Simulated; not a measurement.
Input

```yaml
crystal:
  lattice:
    - [4.5235418525, 0.0, 0.0]
    - [0.0, 4.5235418525, 0.0]
    - [0.0, 0.0, 4.5235418525]
  atoms:
    - { symbol: K, position: [0.0, 0.0, 0.0] }
hamiltonian:
  xc: blyp
  pseudopotentials:
    kind: paw
    paw:
      K: "pseudopotentials/K.paw"
basis:
  ecutwfc: 420
  fft_grid_basis: typed
kpoints:
  mp_grid: { grid: [8, 8, 8], shift: [0, 0, 0] }
magnetization:
  spin_polarized: false
scf:
  occupations: { method: fermi_dirac, width: 0.1 }
  lower_state_search: "off"
output:
  stress: true
  write_density: true
  write_potential: true
  elf: true
  volumetric_format: npy
```

Output

```
Engine: dft, aarch64-unknown-linux-gnu
Pseudopotentials: kind: paw
Pseudopotential: K, paw, valence charge 9, recommended cutoff 420 eV (normal) 
Functional definition: BLYP
  parameter beta = 0.0042
  parameter a = 0.04918
  parameter b = 0.132
  parameter c = 0.2533
  parameter d = 0.349
  exchange = b88_x(beta = beta)
  correlation = lyp_c(a = a, b = b, c = c, d = d)
Crystal: 1 atoms, lattice volume = 92.563 Å³
Basis set: ecut = 420 eV, 1839 PW (Γ), exchange–correlation on 64×64×64 points (8 copies of the dense FFT grid, shifted against one another)
Bands: 9, of which v1, the nominal top of the filled ones, is band 5 counted from 1 (4 counted from 0)
Symmetry: 48 space group operations
Space group: Pm-3m (ITA 221), of the structure as read, at distance tolerance 4.5e-5 Å
k-points: 35 of 512
Non-local potential: K, projectors of the file, l = 0: 3, l = 1: 2, l = 2: 2
PAW form: soft (Blöchl's): semilocal exchange-correlation on the pseudo side does not see the compensation charge
PAW frozen core: K, regenerated for the run's functional, and the local potential with it (the file was generated under x = pbe(κ = 0.804, μ = 0.2195149727645171), c = pbe(β = 0.06672455060314922))
PAW one-centre angular grid: K, 110 points (default); XC on 64 Gauss nodes
Initial density: superposition of atomic densities (neutral atoms: chi_scale 0, normalization atom), corrected by the library's trained network
Initial wavefunctions: pseudopotential atomic-orbital guess
Functional: x = b88, c = lyp
SCF iter   1: F=—  HF=-1543.402403 eV  |F-HF|=—  |Δ(HF+E_count)|=         —  Δρ=2.18e-3  dr2=3.46e-3  ethr=1.77e-3  ⟨swp⟩=5.2  Hψ=2300  notcnv=0
SCF iter   2: F=—  HF=-1543.402399 eV  |F-HF|=—  |Δ(HF+E_count)|=   4.24e-6  Δρ=1.30e-3  dr2=1.96e-3  ethr=3.84e-5  ⟨swp⟩=1.0  Hψ=595  notcnv=0
SCF iter   3: F=—  HF=-1543.403664 eV  |F-HF|=—  |Δ(HF+E_count)|=   1.27e-3  Δρ=4.32e-4  dr2=2.62e-4  ethr=2.17e-5  ⟨swp⟩=2.6  Hψ=486  notcnv=0
SCF iter   4: F=—  HF=-1543.404020 eV  |F-HF|=—  |Δ(HF+E_count)|=   3.55e-4  Δρ=2.59e-4  dr2=6.96e-5  ethr=2.91e-6  ⟨swp⟩=2.0  Hψ=484  notcnv=0
SCF iter   5: F=—  HF=-1543.404040 eV  |F-HF|=—  |Δ(HF+E_count)|=   2.00e-5  Δρ=5.89e-5  dr2=2.95e-6  ethr=7.74e-7  ⟨swp⟩=2.5  Hψ=473  notcnv=0
SCF iter   6: F=-1543.404042 eV  HF=-1543.404042 eV  |F-HF|=5.77e-9  |Δ(HF+E_count)|=   2.84e-6  Δρ=9.51e-6  dr2=7.34e-8  ethr=1.11e-9  ⟨swp⟩=6.7  Hψ=2241  notcnv=0
SCF 1 converged in 6 iterations: F = -1543.404042 eV  dr2 = 7.34e-8
SCF converged after 6 iterations
Free energy (F): -1543.404042 eV
Harris-Foulkes:  -1543.404042 eV  (|F-HF|=5.77e-9)
Internal energy: -1543.378383 eV  (E = F + TS)
E sigma→0 (E₀):  -1543.391213 eV
Entropy (-TS):   -0.025660 eV (-25.660 meV/atom)
Fermi energy:    1.339374 eV
--- Per-component energies (eV) ---
  E_band       = -149.544246
  E_kinetic    = 251.647299
  E_local      = -818.453057  (includes V_loc(G=0)·N_el)
  E_nonlocal   = 13.712182
  E_hartree    = 296.633095
  E_xc         = -131.961032
  E_vxc        = -160.380327  (∫ρ·V_xc dr)
  E_paw        = -789.184101  (= ΣΔE_a)
  E_vpaw       = -29.343447  (= ΣTr[D̂ρ^β])
  E_aug_tail   = -0.000003  (compensation charges beyond the density's cutoff)
  E_ewald      = -365.791056
  E_core_change = 0.018291  (= ΣΔE_core)
  E_smearing   = -0.025660  (= −TS)
  E_closure    = -0.000000  (closes the sum)
  Σ components = -1543.404042   (vs F -1543.404042, Δ=0.00e0)
--- Stress (GPa, compression-positive) ---
       -0.126865       0.000000       0.000000
        0.000000      -0.126865       0.000000
        0.000000       0.000000      -0.126865
  P = ⅓ Tr σ = -0.1269 GPa (-1.269 kbar)
--- Band table (eV; the first three rows and the last of 35) ---
  k-point 0: bands = ["-31.1314", "-14.6352", "-14.6352", "-14.6352", "-0.4981", "4.0411", "4.0411", "6.8289", "6.8289"]
  k-point 1: bands = ["-31.1311", "-14.6429", "-14.6346", "-14.6346", "-0.3694", "3.8852", "4.1008", "6.3928", "6.3928"]
  k-point 2: bands = ["-31.1303", "-14.6614", "-14.6331", "-14.6331", "0.0065", "3.2940", "4.2587", "5.9692", "5.9692"]
  k-point 34: bands = ["-31.1250", "-14.6759", "-14.6759", "-14.6759", "3.6308", "3.6308", "3.6308", "4.9853", "4.9853"]
```

Time and hardware: the BLYP equation of state behind this took 1.3 s of wall time on 2 threads of Arm Neoverse V1. The host was shared with other jobs. The program was a development build.
